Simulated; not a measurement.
Level of theory: DFT PBE, scalar-relativistic, plane waves, PAW. All cells share a 420 eV cutoff and Γ-centred k meshes spaced at most about 0.3 Å⁻¹ (about 0.25 or finer for metals, 2π included). No spin polarisation.

Each guess is relaxed in cell and atoms at zero pressure, on a coarse mesh first where it starts far from rest and then on a converged one. The steps can't lower the symmetry of the start, but it can rise. Energies are static (0 K, no zero-point motion).

Two unrelaxed guesses for ZnCd2S3:

A.

```
CELL_PARAMETERS angstrom
6.22169 0.00000 0.00000
-3.11085 5.38814 0.00000
0.00000 0.00000 3.89319
ATOMIC_POSITIONS crystal
Zn 0.00000 0.00000 0.00000
Cd 0.33333 0.66667 0.00000
Cd 0.66667 0.33333 0.00000
S 0.50000 0.00000 0.50000
S 0.50000 0.50000 0.50000
S 0.00000 0.50000 0.50000
```

B.

```
CELL_PARAMETERS angstrom
5.96708 -3.44510 0.00000
5.96708 3.44510 0.00000
0.00000 0.00000 6.49316
ATOMIC_POSITIONS crystal
Zn 0.16667 0.83333 0.00000
Zn 0.83333 0.16667 0.50000
Cd 0.83333 0.50000 0.00000
Cd 0.50000 0.16667 0.00000
Cd 0.16667 0.50000 0.50000
Cd 0.50000 0.83333 0.50000
S 0.83333 0.50000 0.61500
S 0.50000 0.16667 0.61500
S 0.16667 0.83333 0.61500
S 0.16667 0.50000 0.11500
S 0.83333 0.16667 0.11500
S 0.50000 0.83333 0.11500
```

Question: Which guess leads to the lower structure, and by how much?

Answer: B ends lower, by 0.89 eV/atom. A: P6/mmm at 21.8 Å³/atom → P6/mmm at 26.0 Å³/atom; B: Cmc2_1 at 22.2 Å³/atom → Cmc2_1 at 23.9 Å³/atom. Counting S atoms around Cd and Zn (those within 1.25 times the shortest such distance or 1.15 times the sum of covalent radii, 1.27 where that leaves under three; the shortest distance is added where it exceeds 1.18 times the sum of covalent radii), the end of A has Zn 12 from 4.1 Å, Cd 6 and the end of B has Zn 4, Cd 4. End of A. Conventional cell: a = 7.727 Å, c = 3.017 Å. Zn is surrounded by 2 Zn at 3.02 Å; around Cd lie 6 S at 2.69 Å and 2 Cd at 3.02 Å; around S lie 4 Cd at 2.69 Å and 2 S at 3.02 Å. End of B. Conventional cell: a = 12.236 Å, b = 7.066 Å, c = 6.633 Å. Zn is surrounded by 4 S at 2.36–2.37 Å; around Cd lie 4 S at 2.56–2.57 Å; S on a site of symmetry 1 has 1 Zn at 2.36 Å and 3 Cd at 2.56–2.57 Å; 1 more site not described.

Cells without such a test can be saddle points. Shaken at random and relaxed again, the end of B came back.
